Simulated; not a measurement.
CsI built on the zincblende prototype, relaxed with r2SCAN. It is cubic, F-43m (No. 216); conventional cell a = 8.742 Å, 83.51 Å³ an atom. Cs has 4 I at 3.79 Å; I has 4 Cs at 3.79 Å.

The axes x, y and z are those of this cell:
```yaml
crystal:
  lattice:
    - [0.00000, 4.37102, 4.37102]
    - [4.37102, 0.00000, 4.37102]
    - [4.37102, 4.37102, 0.00000]
  atoms:
    - { symbol: Cs, position: [0.00000, 0.00000, 0.00000] }
    - { symbol: I, position: [0.25000, 0.25000, 0.25000] }
```

Unstrained: PBE gives an indirect gap of 3.718 eV, from W to Γ; the least direct gap is 3.846 eV at Γ. r2SCAN gives an indirect gap of 4.286 eV, from W to Γ; the least direct gap is 4.411 eV at Γ. The HSE06 gap is indirect, 4.636 eV (W to Γ), below the direct gap of 4.766 eV at Γ. Meshes: PBE 6×6×6, r2SCAN 6×6×6, HSE06 4×4×4. Strains are changes of length per length. After each strain the atoms were relaxed again with r2SCAN within the symmetry that the strain leaves, so tilts or polar shifts that break it weren't tested; points keep the names that they have in the unstrained zone. Spin-unpolarised throughout. Whether this structure exists isn't addressed.

Task: Estimate what epitaxial -4.88 % in the xy plane, free normal strain +7.72 % does to the gap.

Result: PBE: the gap goes from 3.718 to 3.691 eV (-0.027 eV); the edges move from W → Γ to X → Γ. r2SCAN: the gap goes from 4.286 to 4.250 eV (-0.036 eV); the edges move from W → Γ to X → Γ. HSE06: the gap goes from 4.636 to 4.611 eV (-0.025 eV); the edges move from W → Γ to X → Γ. The r2SCAN energy rises by 1.3 meV an atom.

Task: Apply uniaxial +1.22 % along [111], other directions held. How far does the gap move, against the unstrained cell?

Result: PBE: the gap goes from 3.718 to 3.703 eV (-0.015 eV); the edges move from W → Γ to X → Γ. r2SCAN: the gap goes from 4.286 to 4.275 eV (-0.011 eV); the edges move from W → Γ to X → Γ. HSE06: the gap goes from 4.636 to 4.619 eV (-0.017 eV); the edges move from W → Γ to X → Γ. The r2SCAN energy rises by 0.4 meV an atom.

Task: Estimate what isotropic -2.28 % on every length does to the gap.

Result: PBE: the gap goes from 3.718 to 3.792 eV (+0.074 eV). r2SCAN: the gap goes from 4.286 to 4.333 eV (+0.047 eV). HSE06: the gap goes from 4.636 to 4.715 eV (+0.079 eV). The r2SCAN energy rises by 6.6 meV an atom.

No spin-orbit coupling is included; it can move band edges with weight on the heavy atoms by tenths of an eV.

The meshes of the hybrids are coarse, so their gaps aren't converged to the digits shown.

Wall time of the runs with 2 atoms in the input: PBE single point (4 runs), 1.8 to 8.9 s each; r2SCAN single point (4 runs), 3.7 to 18 s each; HSE06 single point (4 runs), 46 s to 5 min each. They ran on 2 to 4 threads of Arm Neoverse V1 (where recorded). Each time covers all that its run computed. Some hosts were shared with other jobs. The program was a development build.
